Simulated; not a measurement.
Two-dimensional BeTe (checkerboard layer)

A guessed layer is relaxed in its plane on PAW files, symmetry kept. The start:

```xyz
2
Lattice="3.5100 0.0000 0.0000 0.0000 3.5100 0.0000 0.0000 0.0000 22.0000" Properties=species:S:1:pos:R:3 pbc="T T T"
Be    0.0000    0.0000   11.0000
Te    1.7550    1.7550   11.0000
```

All numbers are PBE results (scalar-relativistic) from the program, with a Γ-centred 10×10×1 k mesh, Fermi–Dirac smearing of 0.03 eV, no spin polarisation. Methods: LAPW: all electrons, basis error target 1 meV/atom; PAW: frozen-core files, cutoff 420 eV.

The relaxation takes a 10×10×1 mesh and no images along the normal. Single points take 16 Å of vacuum and a dipole correction. Whether the layer is stable against distortions or other structures wasn't tested.

Spin–orbit coupling is left out, which matters for the heavy atoms.

What geometry does it relax to?

a = 3.574 Å, flat, shortest distance 2.527 Å. LAPW, relaxing on from there, ends at a = 3.574 Å. The cell:
```xyz
2
Lattice="3.5737 0.0000 0.0000 0.0000 3.5737 0.0000 0.0000 0.0000 16.0000" Properties=species:S:1:pos:R:3 pbc="T T T"
Be    0.0000    0.0000    8.0000
Te    1.7869    1.7869    8.0000
```

What are its gap and its levels against the vacuum?

LAPW: no gap, work function 5.04 eV. PAW: no gap, work function 5.04 eV.

How does its energy compare with the elements (Be hcp, Te trigonal Te)?

It lies at +0.407 eV/atom by LAPW and +0.406 eV/atom by PAW. PBE lacks dispersion, which leaves layered or molecular solids underbound, be they references or the compound itself.

Both vectors of the plane are scaled by 0.95, heights and fractions held. What does LAPW give?

The energy rises by 95.8 meV/atom, the mean stress in the plane is 5.5 N/m (positive in compression), and the sheet is: no gap, work function 4.58 eV. Read as harmonic, ΔE/(A·ε²) = C11 + C12 ≈ 96 N/m with the atoms clamped, a rough figure, since a strain of this size isn't harmonic.

Both vectors of the plane are scaled by 1.1, heights and fractions held. What does LAPW give on a 9×9×1 mesh?

The energy rises by 247.7 meV/atom, the mean stress in the plane is -4.7 N/m (positive in compression), and the sheet is: no gap, work function 5.38 eV. Read as harmonic, ΔE/(A·ε²) = C11 + C12 ≈ 62 N/m with the atoms clamped, a rough figure, since a strain of this size isn't harmonic. The energy difference spans two meshes, which adds about a meV/atom of noise.

A field of 0.1 V/Å is applied along the normal, atoms held. What follows?

LAPW finds an induced dipole of 0.0219 e·Å a cell (PAW 0.0220), that is 3.11 Å for 4πα over the area, against 0.00 Å between the outer atoms; the gap is zero (PAW zero).

Cost: 10 timed runs behind this (inputs of 2 atoms) needed 21 to 75 s of wall time each (median 45 s), on 2 threads of Intel Xeon at 2.5 GHz (Skylake/Cascade Lake). Launch command: `dft run input.yaml --threads 2 --pin off --max-ram 4096MiB --backend cpu --events-out ev --progress --plain --runs-dir out`. The hosts were shared with other jobs. The program was a development build.
